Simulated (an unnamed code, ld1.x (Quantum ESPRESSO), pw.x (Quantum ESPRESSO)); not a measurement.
aluminium (Al): does the TM potential hold in the solid?

| Item | Value |
| --- | --- |
| Element | Al (Z = 13) |
| Generator | ld1.x (Quantum ESPRESSO) 7.5 |
| Type | norm-conserving Troullier–Martins (Kleinman–Bylander form) |
| Functional | PBE |
| Relativity | scalar-relativistic |
| Frozen core | [Ne] |
| Valence charge | 3 |
| Reference configuration | 3s2 3p1 |
| Partial waves | 3s (bound): rc 1.85 bohr; 3p (bound): rc 1.80 bohr; 3d channel at 0.45 Ry: rc 1.55 bohr |
| Local potential | all-electron potential smoothed inside 1.35 bohr (lloc = -1) |
| Core correction | a·sin(br)/r model core, default radius (core density twice the valence density) |

Crystal test: fcc Al in pw.x 7.5, no spin, 14³ k-points, Fermi–Dirac smearing 0.01 Ry, cutoffs 50/200 Ry. The reference is all-electron LAPW (unnamed code) with the same functional, mesh and smearing; V0 and B0 come from Birch–Murnaghan fits to the pressures at five volumes. Errors are pseudo minus all-electron; Δ is the rms difference of the E(V) curves that follow from these fits, minima aligned, over ±6 % about the mean V0. Mesh and smearing are coarse, so the numbers serve the comparison and aren't converged zero-temperature values; the lattice is a test structure that the element need not adopt.

All-electron: a0 = 4.040 Å (V0 = 16.49 Å³/atom), B0 = 76.6 GPa.

**Question.** How far does the potential miss the all-electron equation of state?

**Answer.** mean pressure error (GPa): -0.95; a0 (Å): 4.024; a0 error (%): -0.41; B0 error (%): +1.4; Δ (meV/atom): 3.5.

| V (Å³/atom) | P all-electron (GPa) | P pseudo (GPa) |
| --- | --- | --- |
| 15.701 | 4.22 | 3.10 |
| 16.114 | 1.87 | 0.85 |
| 16.527 | -0.17 | -1.10 |
| 16.940 | -1.94 | -2.79 |
| 17.353 | -3.46 | -4.25 |

**Question.** At the middle volume, how do free energy and pressure move when the wave cutoff is lowered (ecutrho kept at four times it)?

**Answer.**

| cutoff (Ry) | shift of F (meV/atom) | shift of P (GPa) |
| --- | --- | --- |
| 22 | +55.7 | -0.52 |
| 30 | +15.3 | -0.14 |
| 40 | +2.0 | +0.18 |

The run at the middle volume (104 k-points, 6 iterations) took about 5.4 s on one core of a shared host (Neoverse-V1, 32 threads, 247 GiB, load 14).
